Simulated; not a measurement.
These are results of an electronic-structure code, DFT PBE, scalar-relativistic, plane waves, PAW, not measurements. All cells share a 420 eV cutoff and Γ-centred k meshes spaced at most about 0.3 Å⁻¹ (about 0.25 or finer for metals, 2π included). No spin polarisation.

Each guess is relaxed in cell and atoms at zero pressure, on a coarse mesh first where it starts far from rest and then on a converged one. The steps can't lower the symmetry of the start, but it can rise. Energies are static (0 K, no zero-point motion).

Two unrelaxed guesses for MgH5W:

Guess 1.

Space group P4/mmm (No. 123). a = 3.321 Å, b = 3.321 Å, c = 5.827 Å, α = 90.00°, β = 90.00°, γ = 90.00°
| atom | site | symmetry | x | y | z |
| --- | --- | --- | --- | --- | --- |
| Mg | 1c | 4/mmm | 0.5000 | 0.5000 | 0.0000 |
| H | 4i | 2mm. | 0.0000 | 0.5000 | 0.2840 |
| H | 1a | 4/mmm | 0.0000 | 0.0000 | 0.0000 |
| W | 1b | 4/mmm | 0.0000 | 0.0000 | 0.5000 |

Guess 2.

Space group P4/mmm (No. 123). a = 3.482 Å, b = 3.482 Å, c = 5.676 Å, α = 90.00°, β = 90.00°, γ = 90.00°
```tsv
atom	site	symmetry	x	y	z
Mg	1b	4/mmm	0.0000	0.0000	0.5000
H	4i	2mm.	0.0000	0.5000	0.3051
H	1c	4/mmm	0.5000	0.5000	0.0000
W	1a	4/mmm	0.0000	0.0000	0.0000
```

**Question.** Where do they end, and which end is lower?

**Answer.** Guess 1 ends lower, by 67 meV/atom. Guess 1: P4/mmm at 9.2 Å³/atom → P4/mmm at 7.7 Å³/atom; Guess 2: P4/mmm at 9.8 Å³/atom → P4/mmm at 8.2 Å³/atom. Counting H atoms around Mg and W (those within 1.25 times the shortest such distance or 1.15 times the sum of covalent radii; a plus sign parts nearer from farther groups; the shortest distance is added where it is long for a bond), the end of guess 1 has Mg 4+8, W 8 and the end of guess 2 has Mg 8 from 2.6 Å, W 12. End of guess 1. Conventional cell: a = 2.890 Å, c = 6.441 Å. Mg has 4 H at 2.04 Å and 8 H at 2.48 Å; H on a site of symmetry 2mm has 2 W at 1.88 Å and 4 H at 2.04 Å; around W lie 8 H at 1.88 Å and 4 W at 2.89 Å; 1 more site not described. End of guess 2. Conventional cell: a = 2.941 Å, c = 6.640 Å. Around Mg lie 8 H at 2.56 Å, 4 Mg at 2.94 Å and 2 W at 3.32 Å; H on a site of symmetry 2mm has 2 H at 1.91 Å, 2 W at 1.91 Å, 4 H at 2.08 Å, 1 H at 2.44 Å and 2 Mg at 2.56 Å; around W lie 8 H at 1.91 Å, 4 H at 2.08 Å, 4 W at 2.94 Å and 2 Mg at 3.32 Å; 1 more site not described.

Ends held by symmetry can be saddle points. Even the lowest of the cells shown lies +0.18 eV/atom against the elements. These runs have no spin–orbit coupling, which can matter for W. With hydrogen, zero-point motion can shift such differences by 10 meV/atom or more. Some types were kept out of the candidates beforehand, so the set may lack a known form.
